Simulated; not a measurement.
Level of theory: DFT PBE, scalar-relativistic, plane waves, PAW. Cutoff 420 eV, Γ-centred meshes of about 0.25 Å⁻¹ or finer for metals and 0.3 Å⁻¹ for insulators (2π included), Gaussian smearing. No spin polarisation.

All energies are static (0 K, no zero-point motion).

Compare these two cells of Cd2S5, each relaxed at this level.

A.

```
Cd S
1.0
     3.20382   -2.76875    0.00000
     3.20382    2.76875    0.00000
    -1.08457    0.00000   10.20053
Cd S
2 5
Direct
  0.44205 0.05110 0.85577
  0.94890 0.55795 0.14423
  0.11716 0.06418 0.27938
  0.89366 0.33721 0.44337
  0.66279 0.10634 0.55663
  0.93582 0.88284 0.72062
  0.43162 0.56838 0.00000
```

B.

```
Cd S
1.0
     4.29556    0.00000    0.00000
     0.06666    6.61316    0.00000
     1.26337    0.62770    8.48789
Cd S
2 5
Cartesian
  1.2653 1.3230 7.2525
  3.4694 4.5744 6.7783
  1.3162 5.7083 6.1683
  4.5331 2.7381 2.5015
  1.6771 2.2107 3.8761
  3.0949 3.7112 3.6332
  3.4146 2.3977 7.9770
```

Problem. Which is lower in energy, and by how much?

Solution. B is lower, by 16 meV/atom. A has space group C2 (No. 5), 25.9 Å³/atom and a gap of 0.97 eV on its mesh; B has space group P1 (No. 1), 34.4 Å³/atom and a gap of 2.18 eV. Counting S atoms around Cd (those within 1.25 times the shortest such distance or 1.15 times the sum of covalent radii, 1.27 where that leaves under three), A has Cd 4 and B has Cd 3. A holds S–S units of three or more atoms (shortest 1.98 Å); B holds S–S chains (shortest 2.06 Å). In A, around Cd lie 4 S at 2.54–2.62 Å; around S on a site of symmetry 1 lie 1 S at 2.17 Å and 2 Cd at 2.58–2.61 Å; S on a second site of symmetry 1 has 1 S at 1.98 Å and 1 S at 2.17 Å; 1 more site not described. In B, around Cd on its first site lie 3 S at 2.48–2.51 Å; Cd on its second site is surrounded by 3 S at 2.49–2.51 Å; S on its first site is surrounded by 3 Cd at 2.48–2.51 Å; 4 more sites not described. Both come from trial cells of a structure search.

No dispersion correction is applied, so the spacing and binding between layers, chains or molecules are poorly described (P1), and this can change margins and order among such cells. Kohn–Sham gaps at this level usually fall short of measured ones. With atoms moved at random, A and B came back.

Wall-clock times, where recorded: PBE cell relaxation (2 runs, 7 atoms), 2 to 9.5 min each on one thread; PBE phonon run, 14 min on 3 threads. They ran on Intel Xeon Platinum 8375C (Ice Lake). Launch command of the longest: `dft run input.yaml --threads 3 --pin off --max-ram 7680MiB --backend cpu --events-out ev --progress --plain --runs-dir out`. The times give a sense of scale, and aren't a controlled comparison. The hosts were shared, so the times are rough. The program was a development build.
